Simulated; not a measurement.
An ordered 4-atom cell of KYO2 on the rocksalt lattice (R-3m), relaxed with r2SCAN in a plane-wave code. It is trigonal, R-3m (No. 166); a = 3.456 Å, c = 18.582 Å in the conventional setting, 16.02 Å³ an atom. Around K lie 6 O at 2.79 Å; around Y lie 6 O at 2.30 Å; around O lie 3 Y at 2.30 Å and 3 K at 2.79 Å.

The axes x, y and z are those of this cell:
```
CELL_PARAMETERS angstrom
1.72817 0.99776 6.19386
-1.72817 0.99776 6.19386
0.00000 -1.99552 6.19386
ATOMIC_POSITIONS crystal
K 0.00000 0.00000 0.00000
Y 0.50000 0.50000 0.50000
O 0.22875 0.22875 0.22875
O 0.77125 0.77125 0.77125
```

Unstrained: With PBE the valence top lies at Γ and the conduction bottom at F, 4.057 eV higher; the smallest vertical gap, at F, is 4.296 eV. The r2SCAN gap is indirect, 4.554 eV (Γ to F), below the direct gap of 4.787 eV at F. HSE06 gives an indirect gap of 5.621 eV, from Γ to F; the least direct gap is 5.812 eV at Γ. Meshes: PBE 8×8×8, r2SCAN 8×8×8, HSE06 6×6×6. Strains are changes of length per length. After each strain the atoms were relaxed again with r2SCAN within the symmetry that the strain leaves, so tilts or polar shifts that break it weren't tested; points keep the names that they have in the unstrained zone. Spin-unpolarised throughout. Whether this structure exists isn't addressed.

Q: For epitaxial +5.97 % in the xy plane, how far does the free direction move, and what happens to the gap?

A: The normal strain at zero normal stress is -2.98 %, 0.50 of the in-plane strain with the sign turned. PBE: the gap goes from 4.057 to 3.652 eV (-0.405 eV); the edges go from Γ → F to (0.219, 0.281, -0.458) → Γ; with r2SCAN the top three valence levels at Γ, grouped 2+1 from the top over 211 meV, become 2+1 over 35 meV. r2SCAN: the gap goes from 4.554 to 4.205 eV (-0.349 eV); the edges go from Γ → F to (0.219, 0.281, -0.458) → Γ. HSE06: the gap goes from 5.621 to 5.081 eV (-0.540 eV); the edges go from Γ → F to (0.219, 0.281, -0.458) → Γ.

Q: Apply isotropic +0.51 % on every length. How far does the gap move, against the unstrained cell?

A: PBE: the gap goes from 4.057 to 4.054 eV (-0.003 eV). r2SCAN: the gap goes from 4.554 to 4.550 eV (-0.004 eV). HSE06: the gap goes from 5.621 to 5.613 eV (-0.008 eV). The r2SCAN energy rises by 1.0 meV an atom.

Where an edge lies off the special points, it is a point of the mesh or the k point where a search put PBE's edge or least direct gap, reused for the other functionals, whose own edges may lie a little apart.

Coordinates of k points refer to the reciprocal vectors of the primitive cell of the runs.

The splittings at Γ are without spin-orbit coupling, which regroups them where it is of like size or larger.

Run times: 12 timed runs behind this (inputs of 4 atoms) took 1.4 s to 2.5 min of wall time each (median 9.2 s), on 2 to 4 threads of Intel Xeon 6975P-C (Granite Rapids), where recorded. Among them: PBE single point (2 runs), 1.4 to 1.9 s each on 4 threads; PBE band structure, 2.5 s on 2 threads; r2SCAN single point (3 runs), 3.9 to 4.6 s each on 2 to 4 threads; PBE relaxation, 14 s on 2 threads; r2SCAN relaxation, 21 s on 2 threads; HSE06 single point (3 runs), 74 s to 2.5 min each on 2 to 4 threads. Launch command of the longest: `dft run input.yaml --threads 2 --pin off --max-ram 2211MiB --backend cpu --events-out ev --progress --plain --runs-dir out`. Each time covers all that its run computed. Some hosts were shared, and the program was a development build.
